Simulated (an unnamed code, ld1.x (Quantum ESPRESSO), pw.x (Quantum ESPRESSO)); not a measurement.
# P (Z = 15): does the TM potential hold in the solid?

* Element: phosphorus (P)
* Generator: ld1.x (Quantum ESPRESSO) 7.5
* Type: norm-conserving Troullier–Martins (Kleinman–Bylander form)
* Functional: PBEsol
* Relativity: scalar-relativistic
* Frozen core: [Ne]
* Valence charge: 5
* Reference configuration: 3s1 3p4
* Partial waves: 3s (bound): rc 1.40 bohr; 3p (bound): rc 1.30 bohr
* Local potential: all-electron potential smoothed inside 1.15 bohr (lloc = -1)
* Core correction: Bessel-smoothed model core inside 0.75 bohr

Crystal test: fcc P in pw.x 7.5, no spin, 15³ k-points, Fermi–Dirac smearing 0.01 Ry, cutoffs 120/480 Ry. The reference is all-electron LAPW (unnamed code) with the same functional, mesh and smearing; V0 and B0 come from Birch–Murnaghan fits to the pressures at five volumes. Errors are pseudo minus all-electron; Δ is the rms difference of the E(V) curves that follow from these fits, minima aligned, over ±6 % about the mean V0. Mesh and smearing are coarse, so the numbers serve the comparison and aren't converged zero-temperature values; the lattice is a test structure that the element need not adopt.

All-electron: a0 = 3.827 Å (V0 = 14.01 Å³/atom), B0 = 103.0 GPa.

Q: How far does the potential miss the all-electron equation of state?

A: mean pressure error (GPa): +2.61; a0 (Å): 3.858; a0 error (%): +0.82; B0 error (%): +0.5; Δ (meV/atom): 7.9. This is a poor potential for the solid.

```
V (Å³/atom)  P all-electron (GPa)  P pseudo (GPa)
     13.391                  5.09            8.22
     13.744                  2.06            4.92
     14.096                 -0.60            1.99
     14.448                 -2.97           -0.62
     14.801                 -5.09           -2.96
```

Q: At the middle volume, how do free energy and pressure move when the wave cutoff is lowered (ecutrho kept at four times it)?

A:

| cutoff (Ry) | shift of F (meV/atom) | shift of P (GPa) |
| --- | --- | --- |
| 54 | +75.1 | -3.28 |
| 72 | +15.0 | -0.16 |
| 96 | +7.8 | -0.25 |

The run at the middle volume (120 k-points, 6 iterations) took about 21 s on one core of a shared host (Neoverse-V2, 192 threads, 742 GiB, load 98).
